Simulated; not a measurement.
# TiSe: single point with HSE06 form with a typed share of exact exchange

Crystal: TiSe.

```xyz
2
Lattice="3.4034 0.0000 0.0000 0.0000 3.4034 0.0000 0.0000 0.0000 3.4034" Properties=species:S:1:pos:R:3 pbc="T T T"
Ti    0.0000    0.0000    0.0000
Se    1.7017    1.7017    1.7017
```

The cell comes from a database or a generator and needn't be the stable form of this composition.

* Program: an electronic-structure code
* Task: single point
* Functional: HSE06 form with a typed share of exact exchange
* Potentials or basis: built-in PAW
* Cutoff: 420 eV (not typed: the program's choice for these potentials)
* k mesh: 4 × 4 × 4
* Occupations: fermi-dirac, width 0.05 eV
* Spin: no spin polarisation
* Screening (1/Å): 0.2
* Share of exact exchange: 0.25

```yaml
Pressure: -16.2 GPa
Band_gap_on_the_k_mesh: none (metal or under the smearing width)
```

Levels at points of the mesh, in eV from the Fermi level:
```csv
k point,band 10,band 11,band 12,band 13,band 14,band 15,band 16,band 17,band 18
"(0.00, 0.00, 0.00)",-16.38,-2.03,-2.03,-2.03,-1.77,-1.77,1.90,1.94,1.94
"(0.00, 0.00, -0.50)",-15.22,-7.84,-2.49,-2.49,-1.25,1.74,2.15,3.64,3.64
"(0.00, -0.50, -0.50)",-14.53,-5.96,-5.96,-1.98,-0.52,1.03,1.03,1.37,1.90
"(-0.50, -0.50, -0.50)",-13.53,-5.88,-5.88,-5.88,1.85,1.85,2.49,2.49,2.49
```

Run time: 17 s on 1 × NVIDIA H100 80GB HBM3 with 2 threads of AMD EPYC 7R13 Processor (Zen 3) (shared host), peak memory 1.6 GiB.

Caveat: the k mesh is coarse (spacing up to 0.46 Å⁻¹), so the values aren't converged, least of all with exact exchange; the PAW data sets come from PBE, with cores solved anew for the run's functional, which leaves a small shift of forces and pressure; the thresholds are loose for stress.
